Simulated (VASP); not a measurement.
# PbS: convergence, self-consistent run

PbS, Cmcm (no. 63), 4 atoms in the cell. PBE, spin-orbit coupling; PAW potentials Pb_d, S (PBE set). VASP 6.6.1.

Wanted: energy within 0.2 meV/atom; levels at the zone centre within 0.003 eV.

What the run is for: comparing ways to start.

Levels at the zone centre: counted from the valence top at that point.

POSCAR:
```
PbS
1.0
    2.0799526950     -5.9912968650      0.0000000000
    2.0799526950      5.9912968650      0.0000000000
    0.0000000000      0.0000000000      4.2793209400
Pb S
2 2
Direct
    0.1305633500      0.8694366500      0.2500000000
    0.8694366500      0.1305633500      0.7500000000
    0.3547970900      0.6452029100      0.2500000000
    0.6452029100      0.3547970900      0.7500000000
```

## How the run starts

| How the run starts | Energy less reference (meV/atom) | Levels at the zone centre, largest deviation (eV) | Time (s) |
|---|---|---|---|
| from scratch: 14 SCF iterations | 0.00 | 0.0000 | 570 |
| density without spin-orbit coupling (CHGCAR): 13 + 11 SCF iterations (time of both runs) | 0.00 | 0.0001 | 556 |

## Question

For each series: keep the first row unless others stay within half of the tolerance and take at least 30 % less time, and then take the fastest.

## Answer

- How the run starts: from scratch: 14 SCF iterations

The chosen settings are those of the reference run.

Values of the reference run: Levels at the zone centre: -0.9423, -0.9423, 0, 0, 4.493, 4.493 eV from the valence top at Gamma.

## The input

INCAR:
```
SYSTEM = PbS
GGA = PE ; LSORBIT = .True.
MAGMOM = 0 0 0 0 0 0 0 0 0 0 0 0 ; LORBIT = 11
ISMEAR = 0 ; SIGMA = 0.03
LWAVE = .False. ; LCHARG = .False.
ISIF = 2 ; PREC = Accurate
LASPH = .True. ; LREAL = .False.
ALGO = Normal ; EDIFF = 1E-6
NELM = 200 ; GGA_COMPAT = .False.
ENCUT = 400 ; EFERMI = MIDGAP
```

KPOINTS:
```
k-points
0
Gamma
  6 6 6
```

Commands:
```
cat potpaw_PBE.64/Pb_d/POTCAR potpaw_PBE.64/S/POTCAR > POTCAR
mpirun -np 1 vasp_ncl > vasp.out
```

The chosen input took VASP 6.6.1 570 s on 1 core (AMD EPYC 7R43 (Zen 3)), a shared host.

## An input that fails: restart asked without its files

VASP's message: ERROR: charge density could not be read from file CHGCAR for ICHARG>10.

Changes against the starting input:
```
- NELM = 200
+ NELM = 60
+ ICHARG = 11
```
